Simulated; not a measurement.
## What DFT gives for CoO$_{3}$

```xyz
4
Lattice="3.6961 -0.0053 0.0035 -0.0053 3.7010 0.0068 0.0035 0.0068 3.7169" Properties=species:S:1:pos:R:3 pbc="T T T"
O     1.8607    2.0237    3.5875
O     0.1239    1.7083    1.7620
O     1.6833    3.7018    1.9492
Co    1.6475    1.9743    1.7809
```

Level: PBE, with U_eff = 3.97 eV on Co d (all-electron-ortho-atomic projectors), spin-orbit coupling; 420 eV; 5×5×5 (shifted by 0.5, 0, 0.5 steps) mesh; methfessel-paxton occupations (width 0.0251 eV); the program, fixed geometry.

Magnetic state (reached from a saved solution, and it need not be the lowest): O1 along (0.66, 0.59, 0.46), O2 along (0.65, 0.60, 0.46), O3 along (0.66, 0.59, 0.46), Co4 along (0.65, 0.60, 0.46).

**Electronic structure.** It is a metal, with about 2.2 states/eV a cell as the mean within 0.25 eV of the Fermi level, mostly O p (79 %) and Co d (20 %).
**Charges.** Bader charges in e: Co +1.66, O -0.59 to -0.50. In the mean Co gives up most and O takes most.
**Forces.** The largest is on O2: 5.41 eV/Å, components (-5.36, -0.63, -0.40). It makes 175° with the line to a nearest neighbour, Co4 at 1.55 Å, pointing away from it.
**Stress.** The pressure is 9.2 GPa (compression positive), so with the atoms held at these fractions the cell would first expand; the forces are large, so a full relaxation may end otherwise. The principal stresses -1.6, 4.6, 24.6 GPa differ, so its shape would change too.

Origin: a cell with a point defect, so it need not be a known compound. Caveats: another magnetic order, which this cell may not hold, can open a gap; the k mesh is coarse if the cell is a metal; atoms or cell far from equilibrium; the SCF threshold is loose for a stress.

The run behind this (4 atoms in its input) took 4.1 min (wall time) on 2 threads (processor not recorded). The program was a development build.
